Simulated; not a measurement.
A surface is cut from this relaxed crystal of PbI2:

```cif
data_structure
_symmetry_space_group_name_H-M 'P 1'
_symmetry_Int_Tables_number 1
_cell_length_a 4.5526
_cell_length_b 4.5526
_cell_length_c 6.9796
_cell_angle_alpha 90.000
_cell_angle_beta 90.000
_cell_angle_gamma 120.000
_cell_volume 125.28
loop_
_atom_site_label
_atom_site_type_symbol
_atom_site_fract_x
_atom_site_fract_y
_atom_site_fract_z
_atom_site_occupancy
Pb1 Pb 0.00000 0.00000 0.00000 1
I1 I 0.33333 0.66667 0.27108 1
I2 I 0.66667 0.33333 0.72892 1
```

Miller indices refer to the conventional cell of P-3m1 (No. 164), a = 4.553 Å, b = 4.553 Å, c = 6.980 Å, α = 90.00°, β = 90.00°, γ = 120.00°. The bulk's gap is 2.18 eV.

The (012) slab of 12 planes, 8.9 Å thick with 15 Å of vacuum as cut; outer planes I (top) and I (bottom).

All numbers below come from DFT PBE+D3(BJ), scalar-relativistic, plane waves, PAW. Settings: cutoff 420 eV, Γ-centred mesh 6×3×1 on the computed 12-atom cell, Gaussian smearing of 0.05 eV; no spin polarisation. A dipole correction removes the field between periodic images along c.

The slab's inner planes relax by over 3 % too, so it holds no bulk-like region.

With the atoms at the bulk's places:

```json
{
  "Surface energy (mean of both faces)": "0.24 J/m²",
  "Gap of the slab on the mesh": "2.37 eV",
  "Bulk valence band top under the vacuum level": "5.64 eV",
  "Bulk conduction band bottom under the vacuum level": "3.45 eV"
}
```

Q: What changes when all atoms relax?

A: The energy falls by 0.029 J/m² a face, and the largest move is 0.15 Å.

For the relaxed slab, the surface energy (mean of both faces) is 0.21 J/m² and the gap of the slab on the mesh is 2.51 eV.

| plane (bottom to top) | atoms | spacing to next, bulk (Å) | relaxed (Å) | change (%) |
| --- | --- | --- | --- | --- |
| 1 | I | 0.546 | 0.673 | +23.3 |
| 2 | Pb | 0.546 | 0.414 | -24.1 |
| 3 | I | 1.522 | 1.523 | +0.1 |
| 4 | I | 0.546 | 0.467 | -14.4 |
| 5 | Pb | 0.546 | 0.570 | +4.5 |
| 6 | I | 1.522 | 1.627 | +6.9 |
| 7 | I | 0.546 | 0.570 | +4.5 |
| 8 | Pb | 0.546 | 0.467 | -14.4 |
| 9 | I | 1.522 | 1.523 | +0.1 |
| 10 | I | 0.546 | 0.414 | -24.1 |
| 11 | Pb | 0.546 | 0.673 | +23.3 |
| 12 | I |  |  |  |

With no bulk-like middle, the error of these values can't be bounded. Other terminations of this plane can be more stable.

Spin-orbit coupling is left out, which matters for the bands of heavy elements. An odd k mesh misses the midpoints of the zone's edges, so a slab's gap and band edges read on it can be off.

γ = (E_slab − N·E_bulk)/2A = 1.241 eV / (2 × 47.94 Å²) = 12.9 meV/Å² = 0.21 J/m², with N = 12 atoms. The cut crosses 2 bonds a cell (neighbours within 10 % of the shortest distances), so each costs 0.62 eV on this count. The top two spacings change in opposite senses (+23.3 and -24.1 %).

Wall times, where recorded: PBE+D3(BJ) cell relaxation (3 atoms), 4.7 s; PBE+D3(BJ) single point (2 runs, 3 to 12 atoms), 1.8 to 12 s each; PBE+D3(BJ) relaxation (12 atoms), 52 s. They ran on 4 threads of AMD EPYC 9R45 (Zen 5). Launch command: `dft run input.yaml --threads 4 --pin off --max-ram 10240MiB --backend cpu --events-out ev --progress --plain --runs-dir out`. The times give a sense of scale, and aren't a controlled comparison. The hosts were shared with other jobs. The program was a development build.
